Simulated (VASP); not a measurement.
# BeC2 (I4/mmm) in VASP: notebook

One crystal, BeC2, is run at these levels: PBE; tasks: single point, relaxation of cell and atoms.

Program: VASP 6.6.1. These are calculated values, not measurements. Logs are shortened: lines on timing, memory, paths and dates and some standing lists are left out, and cuts for length are marked.

## (1) The structure

It takes space group I4/mmm (No. 139, tetragonal). The conventional cell has a = 3.896 Å, b = 3.896 Å, c = 4.622 Å, α = 90.00°, β = 90.00°, γ = 90.00°. Be (site symmetry 4/mmm) has 2 C at 1.69 Å as nearest neighbours. C (site symmetry 4mm) is surrounded by 1 C at 1.25 Å.

The cell comes from a database or a generator and needn't be the stable form of this composition.

## (2) Single point, PBE

Input file INCAR:

```
SYSTEM = BeC2
PREC = Accurate
ENCUT = 520
EDIFF = 1E-6
ISMEAR = 0
SIGMA = 0.02
LREAL = .False.
LASPH = .True.
NELM = 60
ALGO = Normal
ISIF = 2
LWAVE = .False.
LCHARG = .False.
GGA = PE
NBANDS = 12
```

Input file KPOINTS:

```
regular mesh
0
Gamma
  8 8 8
  0 0 0
```

Input file POSCAR:

```
BeC2
1.0
   -1.9481741392      1.9481741392      2.3110765489
    1.9481741392     -1.9481741392      2.3110765489
    1.9481741392      1.9481741392     -2.3110765489
Be C
1 2
Direct
    0.0000000000      0.0000000000      0.0000000000
    0.6346990935      0.6346990935      0.0000000000
    0.3653009065      0.3653009065      0.0000000000
```

Potentials or basis: VASP PAW PBE potentials, release 64 (Be, C).

Command:

```sh
cat potpaw_PBE.64/Be/POTCAR potpaw_PBE.64/C/POTCAR > POTCAR
mpirun -np 1 vasp_std > vasp.out
```

OUTCAR:

```text
SYSTEM = BeC2
   PREC = Accurate
   ENCUT = 520
   EDIFF = 1E-6
   ISMEAR = 0
   LREAL = .False.
   LASPH = .True.
   NELM = 60
   ISIF = 2
   GGA = PE

 ion  position               nearest neighbor table
   1  0.000  0.000  0.000-   2 1.69   3 1.69
   2  0.635  0.635  0.000-   3 1.25   1 1.69
   3  0.365  0.365  0.000-   2 1.25   1 1.69

  LATTYP: Found a body centered tetragonal cell.
 ALAT       =     3.8963482784
 C/A-ratio  =     1.1862782194

  Lattice vectors:

 A1 = (  -1.9481741392,   1.9481741392,   2.3110765489)
 A2 = (   1.9481741392,  -1.9481741392,   2.3110765489)
 A3 = (   1.9481741392,   1.9481741392,  -2.3110765489)

Analysis of symmetry for initial positions (statically):
=====================================================================
 Subroutine PRICEL returns:
 Original cell was already a primitive cell.

 Routine SETGRP: Setting up the symmetry group for a
 body centered tetragonal supercell.

 Subroutine GETGRP returns: Found 16 space group operations
 (whereof 16 operations were pure point group operations)
 out of a pool of 16 trial point group operations.

The static configuration has the point symmetry D_4h.

Analysis of symmetry for dynamics (positions and initial velocities):
=====================================================================
 Subroutine PRICEL returns:
 Original cell was already a primitive cell.

 Routine SETGRP: Setting up the symmetry group for a
 body centered tetragonal supercell.

 Subroutine GETGRP returns: Found 16 space group operations
 (whereof 16 operations were pure point group operations)
 out of a pool of 16 trial point group operations.

The dynamic configuration has the point symmetry D_4h.

 Subroutine INISYM returns: Found 16 space group operations
 (whereof 16 operations are pure point group operations),
 and found     1 'primitive' translations

----------------------------------------------------------------------------------------

                                     Primitive cell

  volume of cell :      35.0857

  direct lattice vectors                    reciprocal lattice vectors
    -1.948174139  1.948174139  2.311076549     0.000000000  0.256650568  0.216349389
     1.948174139 -1.948174139  2.311076549     0.256650568  0.000000000  0.216349389
     1.948174139  1.948174139 -2.311076549     0.256650568  0.256650568  0.000000000

  length of vectors
     3.596086730  3.596086730  3.596086730     0.335673312  0.335673312  0.362958715

[... 89 lines left out ...]
   ISYM   =      2    0-nonsym 1-usesym 2-fastsym
   POTIM  = 0.5000    time-step for ionic-motion
   TEBEG  =    0.0;   TEEND  =   0.0 temperature during run
   PSTRESS=    0.0 pullay stress
   NELECT =      10.0000    total number of electrons
   NUPDOWN=      -1.0000    fix difference up-down
   EMIN   =  10.00;   EMAX   =-10.00  energy-range for DOS
   EFERMI =   0.00;   METHOD = LEGACY
   ISMEAR =     0;   SIGMA  =   0.02  broadening in eV -4-tet -1-fermi 0-gaus
   EFERMI_NEDOS =   21; number of points for ismear=-14 and -15
   IALGO  =     38    algorithm
   IMIX   =      4    mixing-type and parameters
     AMIX     =   0.40;   BMIX     =  1.00
     AMIX_MAG =   1.60;   BMIX_MAG =  1.00
  volume/ion in A,a.u.               =      11.70        78.92
  Fermi-wavevector in a.u.,A,eV,Ry     =   1.077370  2.035934 15.792637  1.160726
  Thomas-Fermi vector in A             =   2.213280
   LORBIT       =      0    0 simple, 1 ext, 2 COOP (PROOUT), +10 PAW based schemes
   GGA     = PE    functional components
   LHFCALC =     F    Hartree Fock is set to
   AEXX    =    0.0000 exact exchange contribution
   IVDW    =     0    specifies the selected vdW correction
   LEPSILON=     F    determine dielectric tensor
   LRPA    =     F    only Hartree local field effects (RPA)
 non-spin polarized calculation
 Gauss-broadening in eV      SIGMA  =   0.02
  energy-cutoff  :      520.00
  volume of cell :       35.09
 maximum number of plane-waves:       954
   NGX = 13   NGY = 13   NGZ = 13

 number of electron      10.0000000 magnetization

 number of electron       9.9999999 magnetization

 Free energy of the ion-electron system (eV)
  ---------------------------------------------------
  ext. energy  EPLUGINS =         0.00000000
  ---------------------------------------------------
  free energy    TOTEN  =       -19.75759728 eV

  energy without entropy =      -19.75759728  energy(sigma->0) =      -19.75759728

 E-fermi :   1.1626     XC(G=0):  -9.2047

 val. band max:        1.0324203380   @ k =   0.0000   0.0000   0.0000
 cond. band min:       3.9267782977   @ k =   0.5000  -0.0000   0.0000
 fundamental gap:      2.8943579597
 Fermi energy:         1.1626389462

 k-point     1 :       0.0000    0.0000    0.0000
  band No.  band energies     occupation
      1     -12.2566      2.00000
      2      -3.0644      2.00000
      3      -2.8926      2.00000
      4       1.0324      2.00000
      5       1.0324      2.00000
      6       5.6510      0.00000
      7       5.6510      0.00000
      8       8.6360      0.00000
      9       8.6360      0.00000
     10       9.9164      0.00000
     11      14.6742      0.00000
     12      14.9593      0.00000
[... 331 lines left out ...]
 k-point    24 :       0.3750    0.1250    0.1250
  band No.  band energies     occupation
      1     -11.4547      2.00000
      2      -4.8208      2.00000
      3      -1.9501      2.00000
      4      -0.9259      2.00000
      5      -0.8032      2.00000
      6       5.0558      0.00000
      7       5.3067      0.00000
      8      10.0776      0.00000
      9      11.4363      0.00000
     10      12.1774      0.00000
     11      15.7219      0.00000
     12      17.4737      0.00000

 [... further k-points ...]
[... 5 lines left out ...]
  --------------------------------------------------------------------------------------
  -------------------------------------------------------------------------------------
  Total        0.0044877      0.0044877      0.0652422      0.0000000     -0.0000000      0.0000000
  in kB        0.2049288      0.2049288      2.9792683      0.0000000     -0.0000000      0.0000000
  external PRESSURE =       1.1297086 kB  Pullay stress =       0.0000000 kB

 VOLUME and BASIS-vectors are now :
 -----------------------------------------------------------------------------
  energy-cutoff  :      520.00
  volume of cell :       35.09
      direct lattice vectors                 reciprocal lattice vectors
    -1.948174139  1.948174139  2.311076549     0.000000000  0.256650568  0.216349389
     1.948174139 -1.948174139  2.311076549     0.256650568  0.000000000  0.216349389
     1.948174139  1.948174139 -2.311076549     0.256650568  0.256650568  0.000000000

 POSITION                                       TOTAL-FORCE (eV/Angst)
 -----------------------------------------------------------------------------------
      0.00000      0.00000      0.00000         0.000000      0.000000     -0.000000
      0.00000      0.00000      2.93368        -0.000000     -0.000000      0.113055
      0.00000      0.00000      1.68848         0.000000      0.000000     -0.113055
 -----------------------------------------------------------------------------------
    total drift:                               -0.000000     -0.000000      0.000000

  FREE ENERGIE OF THE ION-ELECTRON SYSTEM (eV)
  ---------------------------------------------------
  free  energy   TOTEN  =       -19.7575972834 eV

  energy  without entropy=      -19.7575972834  energy(sigma->0) =      -19.75759728
```

OSZICAR:

```text
N       E                     dE             d eps       ncg     rms          rms(c)
DAV:   1     0.161884096254E+02    0.16188E+02   -0.48220E+03  1416   0.717E+02
DAV:   2    -0.202560368995E+02   -0.36444E+02   -0.34289E+02  1816   0.142E+02
DAV:   3    -0.222733906016E+02   -0.20174E+01   -0.20107E+01  1764   0.311E+01
DAV:   4    -0.222907338357E+02   -0.17343E-01   -0.17341E-01  1656   0.361E+00
DAV:   5    -0.222908931492E+02   -0.15931E-03   -0.15931E-03  1836   0.329E-01    0.841E+00
DAV:   6    -0.200187399505E+02    0.22722E+01   -0.39714E+00  1492   0.112E+01    0.402E+00
DAV:   7    -0.197644972869E+02    0.25424E+00   -0.11295E+00  1728   0.647E+00    0.185E+00
DAV:   8    -0.197588418040E+02    0.56555E-02   -0.80574E-02  1640   0.173E+00    0.246E-01
DAV:   9    -0.197571256376E+02    0.17162E-02   -0.12887E-02  1684   0.698E-01    0.110E-01
DAV:  10    -0.197575605827E+02   -0.43495E-03   -0.98326E-04  1636   0.213E-01    0.276E-02
DAV:  11    -0.197575979033E+02   -0.37321E-04   -0.45905E-05  1748   0.541E-02    0.130E-02
DAV:  12    -0.197575972834E+02    0.61998E-06   -0.69781E-06  1708   0.158E-02
   1 F= -.19757597E+02 E0= -.19757597E+02  d E =-.171195E-22
```

stdout:

```text
POSCAR found type information on POSCAR BeC
 POSCAR found :  2 types and       3 ions
 scaLAPACK will be used
 LDA part: xc-table for (Slater+PW92), standard interpolation
 POSCAR, INCAR and KPOINTS ok, starting setup
 FFT: planning ... GRIDC
 FFT: planning ... GRID_SOFT
 FFT: planning ... GRID
 WAVECAR not read
 entering main loop
```

It took 12 s on 1 thread of Intel Xeon 6975P-C (Granite Rapids), shared host; peak memory 0.16 GiB.

What came out:

```
Free energy            : -19.7576 eV
Pressure               : 0.1 GPa
Largest force          : 0.113 eV/Å
Band gap on the k mesh : 2.89 eV, indirect (least direct gap 3.33 eV)
```

Forces on the atoms (eV/Å):
```
Be   0.000  0.000  0.000
C    0.000  0.000  0.113
C    0.000  0.000 -0.113
```

Caveat: the standard files for N, O and F lose accuracy on very short bonds. A k mesh can miss the band edges.

## (3) Relaxation of cell and atoms, PBE

This run uses another cell than the first one, of 11.65 Å³/atom, 0.996 times its volume.

Input file INCAR:

```
SYSTEM = BeC2
  PREC = Accurate
  ENCUT = 600
  EDIFF = 1E-6
  ISMEAR = 0
  SIGMA = 0.02
  LREAL = .FALSE.
  LASPH = .TRUE.
  NELM = 80
  ALGO = Normal
  ISIF = 3
  LWAVE = .FALSE.
  LCHARG = .FALSE.
  GGA = PE
  IBRION = 2
  NSW = 100
  EDIFFG = -0.005
```

Input file KPOINTS:

```
regular mesh
0
G
  8 8 8
  0 0 0
```

Input file POSCAR:

```
BeC2
1.0
   -1.9442364810      1.9442364810      2.3117147751
    1.9442364810     -1.9442364810      2.3117147751
    1.9442364810      1.9442364810     -2.3117147751
Be C
1 2
Direct
    0.0000000000      0.0000000000      0.0000000000
    0.6346781540      0.6346781540      0.0000000000
    0.3653218460      0.3653218460      0.0000000000
```

Potentials or basis: VASP PAW PBE potentials, release 64 (Be, C).

Command:

```sh
cat potpaw_PBE.64/Be/POTCAR potpaw_PBE.64/C/POTCAR > POTCAR
mpirun -np 1 vasp_std > vasp.out
```

Run time: 28 s. Hardware: 1 thread of Intel Xeon 6975P-C (Granite Rapids), shared host; peak memory 0.17 GiB.

The run converged. Its results:

```
Free energy                            : -19.7600 eV
Relaxed volume                         : 11.64 Å³/atom
Relaxed cell                           : a = 3.591 Å, b = 3.591 Å, c = 3.591 Å, α = 114.45°, β = 114.45°, γ = 99.91°
Space group after relaxing (to 0.05 Å) : I4/mmm (No. 139)
Energy gained by relaxing              : 0.0 meV/atom
Ionic steps                            : 5
Pressure after relaxing                : 0.0 GPa
Band gap on the k mesh                 : 2.88 eV, indirect (least direct gap 3.30 eV)
```

Final structure:
```
CELL_PARAMETERS angstrom
-1.94412 1.94412 2.31050
1.94412 -1.94412 2.31050
1.94412 1.94412 -2.31050
ATOMIC_POSITIONS crystal
Be 0.00000 0.00000 0.00000
C 0.63485 0.63485 0.00000
C 0.36515 0.36515 0.00000
```

Levels at points of the mesh, in eV from the valence-band top:
```
           k point  band 2  band 3  band 4  band 5  band 6  band 7  band 8  band 9
(0.00, 0.00, 0.00)   -4.11   -3.93    0.00    0.00    4.59    4.59    7.61    7.61
(0.50, 0.00, 0.00)   -6.18   -3.05   -1.08   -0.92    2.88    3.56    9.25   10.18
(0.50, 0.50, 0.00)   -5.13   -4.22   -3.31   -0.17    3.14    6.71    8.60    9.26
(0.50, 0.50, 0.50)   -6.52   -2.77   -2.77   -2.52    7.15    7.26    8.12    8.12
```

Caveat: the standard files for N, O and F lose accuracy on very short bonds.

## (4) Single point, PBE

This run uses another cell than the first one, of 11.65 Å³/atom, 0.996 times its volume.

Input file INCAR:

```
SYSTEM = BeC2
PREC = Accurate ; ENCUT = 520
EDIFF = 1E-7 ; ISMEAR = 0
SIGMA = 0.1 ; LREAL = .FALSE.
LASPH = .TRUE. ; NELM = 100
ALGO = Fast ; ISIF = 2
LWAVE = .FALSE. ; LCHARG = .FALSE.
GGA = PE ; NBANDS = 12
```

KPOINTS is that of step 3.

POSCAR is that of step 3.

Command:

```sh
cat potpaw_PBE.64/Be/POTCAR potpaw_PBE.64/C/POTCAR > POTCAR
mpirun -np 1 vasp_std > vasp.out
```

Wall time 16 s (1 thread of Intel Xeon 6975P-C (Granite Rapids), shared host); peak memory 0.15 GiB.

It converged, with:

```
Free energy            : -19.7575 eV
Pressure               : 0.1 GPa
Largest force          : 0.110 eV/Å
Band gap on the k mesh : 2.90 eV, indirect (least direct gap 3.32 eV)
```

Forces on the atoms (eV/Å):
```
Be   0.000  0.000  0.000
C    0.000  0.000  0.110
C    0.000  0.000 -0.110
```

Stress tensor (GPa, compression positive):
```
0.09 0.00 0.00
0.00 0.09 0.00
0.00 0.00 0.26
```

Levels at points of the mesh, in eV from the valence-band top:
```
           k point  band 3  band 4  band 5  band 6  band 7  band 8
(0.00, 0.00, 0.00)   -3.92    0.00    0.00    4.61    4.61    7.61
(0.50, 0.00, 0.00)   -3.04   -1.07   -0.92    2.90    3.57    9.24
(0.50, 0.50, 0.00)   -4.21   -3.30   -0.17    3.15    6.71    8.61
(0.50, 0.50, 0.50)   -2.76   -2.76   -2.51    7.14    7.27    8.13
```

Caveat: the standard files for N, O and F lose accuracy on very short bonds.

## (5) Relaxation of cell and atoms, PBE

This run uses another cell than the first one, of 8.33 Å³/atom, 0.712 times its volume.

Input file INCAR:

```
  ALGO = Normal
  EDIFF = 1E-6
  EDIFFG = -0.05
  ENCUT = 600
  GGA = PE
  IBRION = 2
  ISIF = 3
  ISMEAR = 0
  LASPH = T
  LCHARG = F
  LREAL = F
  LWAVE = F
  NELM = 60
  NSW = 100
  PREC = Accurate
  SIGMA = 0.1
```

Input file KPOINTS:

```
k-points
0
Gamma
  8 8 8
```

Input file POSCAR:

```
BeC2
1.0
   -1.5568744824      1.5568744824      2.5773090488
    1.5568744824     -1.5568744824      2.5773090488
    1.5568744824      1.5568744824     -2.5773090488
Be C
1 2
Direct
    0.0000000000      0.0000000000      0.0000000000
    0.5978927200      0.5978927200      0.0000000000
    0.4021072800      0.4021072800      0.0000000000
```

Command:

```sh
cat potpaw_PBE.64/Be/POTCAR potpaw_PBE.64/C/POTCAR > POTCAR
mpirun -np 1 vasp_std > vasp.out
```

Wall time 2.7 min (1 thread of Intel Xeon 6975P-C (Granite Rapids), shared host); peak memory 0.21 GiB.

It converged, with:

```
Free energy                            : -16.4289 eV
Relaxed volume                         : 7.60 Å³/atom
Relaxed cell                           : a = 4.226 Å, b = 4.226 Å, c = 4.226 Å, α = 146.57°, β = 146.57°, γ = 48.00°
Space group after relaxing (to 0.05 Å) : I4/mmm (No. 139)
Energy gained by relaxing              : 621.7 meV/atom
Ionic steps                            : 29
Pressure after relaxing                : -0.5 GPa
Largest force after relaxing           : 0.017 eV/Å
Band gap on the k mesh                 : none (metal or under the smearing width)
```

Forces in eV/Å, atoms in the order of the input:
```
Be   0.000  0.000  0.000
C    0.000  0.000  0.017
C    0.000  0.000 -0.017
```

Stress tensor (GPa, compression positive):
```
-0.64  0.00  0.00
 0.00 -0.64  0.00
 0.00  0.00 -0.08
```

Step by step:
```csv
step,energy change (eV),largest force (eV/Å),pressure (GPa),volume (Å³)
1,0.0000,43.5009,84.75,24.99
2,7617.9266,101869.3213,10743.79,41.64
3,14.1108,1.1876,-18.85,100.67
4,13.5622,0.4715,-19.07,98.92
5,12.7396,1.0728,-19.80,92.54
6,2.4770,9.0232,-29.27,65.76
7,0.1380,10.4285,-4.80,53.38
8,4.1503,1.9586,-32.71,47.43
9,-1.6413,6.2580,-22.16,28.00
10,1550.4180,12635.4688,86547.69,1.65
11,10.3553,28.9839,93.37,27.68
12,5.7061,19.1927,49.38,28.60
13,0.6488,6.7668,-11.31,30.71
14,0.0859,4.5541,-22.48,31.43
15,-0.1402,2.8164,-30.42,32.13
16,-0.1531,2.5277,-31.61,32.26
17,-0.3573,2.4040,-30.84,31.53
18,-0.9055,1.9722,-27.49,29.41
19,-1.6533,0.9700,-14.73,25.45
20,-1.1411,0.7678,56.12,18.62
21,-1.8153,0.8868,2.39,22.90
22,-1.8154,0.8038,4.73,22.63
23,-1.8515,0.1411,2.65,22.62
24,-1.8568,0.1385,1.65,22.61
25,-1.8570,0.1731,1.49,22.61
26,-1.8570,0.1870,1.41,22.61
27,-1.8600,0.1642,0.75,22.68
28,-1.8644,0.0441,-1.21,22.90
29,-1.8650,0.0171,-0.45,22.81
```

Final structure:
```
Be C
1.0
    -1.21543    1.21543    3.86092
     1.21543   -1.21543    3.86092
     1.21543    1.21543   -3.86092
Be C
1 2
Direct
  0.00000 0.00000 0.00000
  0.22185 0.22185 0.00000
  0.77815 0.77815 0.00000
```

Levels at points of the mesh, in eV from the Fermi level:
```
           k point  band 3  band 4  band 5  band 6  band 7  band 8
(0.00, 0.00, 0.00)   -3.64   -1.64   -1.64    4.73    6.36    9.21
(0.50, 0.00, 0.00)   -4.44   -3.94    0.89    3.28    3.44    7.89
(0.50, 0.50, 0.00)   -7.34   -7.24   -0.50   -0.48    1.04    3.81
(0.50, 0.50, 0.50)   -1.79   -1.79    0.64    3.81    4.97   11.24
```

Caveat: the standard files for N, O and F lose accuracy on very short bonds; the relaxation stopped at a loose force limit of 0.05 eV/Å, so its end isn't a converged minimum.

## (6) Single point, PBE

This run uses another cell than the first one, of 10.25 Å³/atom, 0.877 times its volume.

Input file INCAR:

```
SYSTEM = BeC2
ALGO = Normal
EDIFF = 1E-6
ENCUT = 520
GGA = PE
ISIF = 2
ISMEAR = 0
LASPH = .True.
LCHARG = .True.
LELF = .True.
LREAL = .False.
LVHAR = .True.
LWAVE = .False.
NBANDS = 12
NELM = 100
PREC = Accurate
SIGMA = 0.01
```

Input file KPOINTS:

```
k-points
0
Gamma
  8 8 8
  0 0 0
```

Input file POSCAR:

```
BeC2
1.0
   -1.8198041430      1.8198041430      2.3218132917
    1.8198041430     -1.8198041430      2.3218132917
    1.8198041430      1.8198041430     -2.3218132917
Be C
1 2
Direct
    0.0000000000      0.0000000000      0.0000000000
    0.6343528291      0.6343528291      0.0000000000
    0.3656471709      0.3656471709      0.0000000000
```

Potentials or basis: VASP PAW PBE potentials, release 64 (Be, C).

Command:

```sh
cat potpaw_PBE.64/Be/POTCAR potpaw_PBE.64/C/POTCAR > POTCAR
mpirun -np 1 vasp_std > vasp.out
```

It took 12 s on 1 thread of Intel Xeon 6975P-C (Granite Rapids), shared host; peak memory 0.15 GiB.

The run converged. Its results:

```
Free energy            : -19.7215 eV
Pressure               : 3.2 GPa
Largest force          : 0.114 eV/Å
Band gap on the k mesh : 2.34 eV, indirect (least direct gap 2.89 eV)
```

Forces in eV/Å, atoms in the order of the input:
```
Be   0.000  0.000  0.000
C    0.000  0.000  0.114
C    0.000  0.000 -0.114
```

Stress tensor (GPa, compression positive):
```
3.05 0.00 0.00
0.00 3.05 0.00
0.00 0.00 3.35
```

Levels at points of the mesh, in eV from the valence-band top:
```
           k point  band 1  band 2  band 3  band 4  band 5  band 6  band 7  band 8  band 9  band 10
(0.00, 0.00, 0.00)  -13.99   -4.33   -3.53    0.00    0.00    4.21    4.21    7.99    7.99     9.68
(0.50, 0.00, 0.00)  -12.97   -6.71   -3.32   -1.24   -0.89    3.07    3.65    9.39    9.82    11.37
(0.50, 0.50, 0.00)  -12.74   -5.25   -5.03   -3.42   -0.55    2.34    7.20    9.02   10.10    10.20
(0.50, 0.50, 0.50)  -12.37   -7.24   -3.16   -3.16   -2.29    6.88    7.23    8.47    8.47    10.61
```

Caveat: the standard files for N, O and F lose accuracy on very short bonds.

(Continued in part 2 of 2.)
